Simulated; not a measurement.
The base level is DFT PBE, scalar-relativistic, plane waves, PAW. All cells share a 420 eV cutoff and Γ-centred k meshes spaced about 0.3 Å⁻¹ or finer (0.25 for metals, 2π included). Collinear spin where magnetic atoms keep a moment.

Structures of KCu₄I, relaxed with PBE:

A. (no moments)

```cif
data_structure
_symmetry_space_group_name_H-M 'Cmmm'
_symmetry_Int_Tables_number 65
_cell_length_a 4.9278
_cell_length_b 12.9274
_cell_length_c 4.3044
_cell_angle_alpha 90.000
_cell_angle_beta 90.000
_cell_angle_gamma 90.000
_cell_volume 274.20
loop_
_atom_site_label
_atom_site_type_symbol
_atom_site_symmetry_multiplicity
_atom_site_Wyckoff_symbol
_atom_site_fract_x
_atom_site_fract_y
_atom_site_fract_z
_atom_site_occupancy
K1 K 2 a 0.00000 0.00000 0.00000 1
Cu1 Cu 4 i 0.50000 0.23507 0.00000 1
Cu2 Cu 4 f 0.75000 0.25000 0.50000 1
I1 I 2 c 0.50000 0.00000 0.50000 1
```

B. (no moments)

```cif
data_structure
_symmetry_space_group_name_H-M 'P4/mmm'
_symmetry_Int_Tables_number 123
_cell_length_a 4.7988
_cell_length_b 4.7988
_cell_length_c 6.0610
_cell_angle_alpha 90.000
_cell_angle_beta 90.000
_cell_angle_gamma 90.000
_cell_volume 139.57
loop_
_atom_site_label
_atom_site_type_symbol
_atom_site_symmetry_multiplicity
_atom_site_Wyckoff_symbol
_atom_site_fract_x
_atom_site_fract_y
_atom_site_fract_z
_atom_site_occupancy
K1 K 1 c 0.50000 0.50000 0.00000 1
Cu1 Cu 4 k 0.74937 0.74937 0.50000 1
I1 I 1 a 0.00000 0.00000 0.00000 1
```

With PBE the energies per atom relative to A are: B +185 meV.

Problem. Does r2SCAN, as single points on these cells at 500 eV, keep the order?

Solution. The order stays A < B.

| cell | group | coarse PBE screen (meV/atom, to 10) | PBE, fine mesh (meV/atom) | r2SCAN at the PBE cell (meV/atom) | r2SCAN pressure (GPa) | gap PBE (eV) | gap r2SCAN (eV) |
| --- | --- | --- | --- | --- | --- | --- | --- |
| A | Cmmm | 0 | 0 | 0 | -1.8 | 0.00 | 0.00 |
| B | P4/mmm | 180 | 185 | 199 | -1.8 | 0.00 | 0.00 |

Energies count from A, gaps are read on the mesh, and pressure is positive in compression.

Spin–orbit coupling, which can matter for I, is left out. No Hubbard U is applied to the 3d shell of Cu. Trial moments fell under 0.15 μB along the way in Cmmm and P4/mmm; another start might hold them. With atoms moved at random, A (by 40 meV/atom) fell into a lower structure. B had no clear such test and can be a saddle point.

Wall-clock times, where recorded: r2SCAN single point (2 runs, 6 atoms), 53 s to 1.9 min each on one thread; PBE cell relaxation (4 runs, 6 atoms), 2 to 6.3 min each on one thread; PBE phonon run, 18 min on 3 threads. They ran on Arm Neoverse V1. Launch command of the longest: `dft run input.yaml --threads 3 --pin off --max-ram 7680MiB --backend cpu --events-out ev --progress --plain --runs-dir out`. Each time covers all that its run computed. The hosts were shared with other jobs. The program was a development build.
